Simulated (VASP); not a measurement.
## BaFeO3: relaxation of cell and atoms with PBE

BaFeO3:

```xyz
10
Lattice="5.7353 0.0000 0.0000 -2.8676 4.9669 0.0000 0.0000 0.0000 4.8190" Properties=species:S:1:pos:R:3 pbc="T T T"
Ba    2.8676    1.6556    3.6143
Ba    0.0000    3.3113    1.2047
Fe    0.0000    0.0000    0.0000
Fe    0.0000    0.0000    2.4095
O     4.4594    0.7366    1.2047
O    -1.5918    4.2303    3.6143
O     2.8676    3.4937    1.2047
O     0.0000    1.4732    3.6143
O     1.2759    0.7366    1.2047
O     1.5918    4.2303    3.6143
```

The cell was built by a generator and needn't be a form met in nature.

```yaml
Program: VASP 6.6.1
Task: relaxation of cell and atoms
Functional: PBE
Potentials_or_basis: VASP PAW PBE potentials, release 64 (Ba_sv, Fe, O)
Cutoff: 520 eV
k_mesh: 6 × 6 × 6
Occupations: gaussian, width 0.1 eV
Spin: collinear spin, ferromagnetic start
Starting_moments: "[0.0, 0.0, 3.0, 3.0, 0.0, 0.0, 0.0, 0.0, 0.0, 0.0] μB"
Further_INCAR_settings: ALGO = Normal; EDIFF = 1e-06; IBRION = 2; EDIFFG = -0.01; NSW = 90; ISIF = 3
```

```json
{
  "Relaxed volume": "13.76 Å³/atom",
  "Relaxed cell": "a = 5.739 Å, b = 5.739 Å, c = 4.822 Å, α = 90.00°, β = 90.00°, γ = 120.00°",
  "Space group after relaxing (to 0.05 Å)": "P6_3/mmc (No. 194)",
  "Energy gained by relaxing": "0.2 meV/atom",
  "Ionic steps": "6",
  "Pressure after relaxing": "0.0 GPa",
  "Band gap on the k mesh": "none (metal or under the smearing width)",
  "Net moment": "4.00 μB per cell",
  "Site moments": "Ba +0.01; Fe +1.69; O +0.07 μB",
  "Valence electrons inside the program's atomic spheres": "Ba 7.86; Fe 7.47; O 4.97"
}
```

Forces on the atoms (eV/Å):
```
Ba   0.000  0.000  0.000
Ba   0.000  0.000  0.000
Fe   0.000  0.000  0.000
Fe   0.000  0.000  0.000
O   -0.002  0.001  0.000
O    0.002 -0.001  0.000
O    0.000 -0.003  0.000
O    0.000  0.003  0.000
O    0.002  0.001  0.000
O   -0.002 -0.001  0.000
```

Stress tensor (GPa, compression positive):
```
 0.03  0.00  0.00
 0.00  0.03  0.00
 0.00  0.00 -0.08
```

The path:
```csv
step,energy change (eV),largest force (eV/Å),pressure (GPa),volume (Å³)
1,0.0000,0.1161,-0.25,137.28
2,-0.0005,0.0575,0.68,136.85
3,-0.0013,0.0204,0.27,137.04
4,-0.0018,0.0060,0.11,137.38
5,-0.0017,0.0133,-0.13,137.82
6,-0.0019,0.0027,-0.01,137.56
```

Final structure:
```
CELL_PARAMETERS angstrom
5.73946 0.00000 0.00000
-2.86973 4.97052 0.00000
0.00000 0.00000 4.82207
ATOMIC_POSITIONS crystal
Ba 0.66667 0.33333 0.75000
Ba 0.33333 0.66667 0.25000
Fe 0.00000 0.00000 0.00000
Fe 0.00000 0.00000 0.50000
O 0.85231 0.14769 0.25000
O 0.14769 0.85231 0.75000
O 0.85231 0.70461 0.25000
O 0.14769 0.29539 0.75000
O 0.29539 0.14769 0.25000
O 0.70461 0.85231 0.75000
```

Levels at points of the mesh, in eV from the Fermi level:
Spin up:
```tsv
k point	band 36	band 37	band 38	band 39	band 40	band 41
(0.00, 0.00, 0.00)	-0.83	-0.65	-0.65	1.12	1.12	2.08
(0.50, 0.00, 0.00)	-1.03	-0.87	-0.66	1.35	1.37	1.46
(0.00, 0.00, 0.50)	-1.11	-1.11	-1.11	1.48	1.48	1.48
(0.50, 0.00, 0.50)	-1.17	-1.06	-1.06	1.27	1.27	1.50
```
Spin down:
| k point | band 31 | band 32 | band 33 | band 34 | band 35 | band 36 | band 37 | band 38 |
| --- | --- | --- | --- | --- | --- | --- | --- | --- |
| (0.00, 0.00, 0.00) | -1.53 | -1.14 | -1.03 | -0.44 | -0.44 | 0.75 | 0.75 | 1.33 |
| (0.50, 0.00, 0.00) | -1.64 | -1.36 | -0.86 | -0.41 | -0.39 | 0.57 | 0.85 | 1.30 |
| (0.00, 0.00, 0.50) | -1.50 | -1.50 | 0.31 | 0.31 | 0.34 | 0.34 | 0.34 | 0.34 |
| (0.50, 0.00, 0.50) | -1.70 | -1.70 | 0.15 | 0.15 | 0.36 | 0.36 | 0.48 | 0.48 |

Run time: 4.8 min on 4 MPI ranks on Intel(R) Xeon(R) 6975P-C (Granite Rapids) (shared host), peak memory 0.52 GiB a rank.

Caveat: semilocal functionals often make such compounds metallic where correlation or magnetic order opens a gap, which also shifts bond lengths; only a ferromagnetic start was run, and an antiferromagnetic order may lie lower in energy. With open d or f shells a metallic result of PBE can be an artefact of self-interaction; +U or a hybrid may open a gap.
